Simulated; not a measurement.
**Stability checks on a candidate for BN**

The cell was relaxed from a distorted copy of a database structure.

These are results of DFT PBE, scalar-relativistic, plane waves, PAW, not measurements. Settings of the last relaxation (2-atom cell): 420 eV, 12×12×12 k points, Gaussian smearing of 0.02 eV, no spin polarisation.

```
B N
1.0
     0.00000    1.81238    1.81238
     1.81238    0.00000    1.81238
     1.81238    1.81238    0.00000
B N
1 1
Direct
  0.50000 0.50000 0.50000
  0.75000 0.75000 0.75000
```

The zero of energy is the elements' standard structures at the same level (N₂ as a molecule); no fitted shifts are applied.

Q: These tests were run: energy against the elements; random kick, then relaxation without symmetry; phonons on a 4×4×4 q mesh. What do they show?

A:

| test | result |
| --- | --- |
| energy against the elements | −1.174 eV/atom |
| random kick, then relaxation without symmetry | returns |
| phonons on a 4×4×4 q mesh | no imaginary mode on the mesh |

It fails none of these tests. Competing phases weren't compared here.

The kick test ran on a coarse mesh. The run for the phonons used a 12×12×12 k mesh.

Wall time of the runs, where recorded: PBE single point (2 atoms), 0.77 s; PBE cell relaxation (2 runs, 2 atoms), 1.3 to 6.6 s each; PBE phonon run, 67 s. They ran on one thread of Intel Xeon 6975P-C (Granite Rapids). Each time covers all that its run computed. The hosts were shared, and the program was a development build.
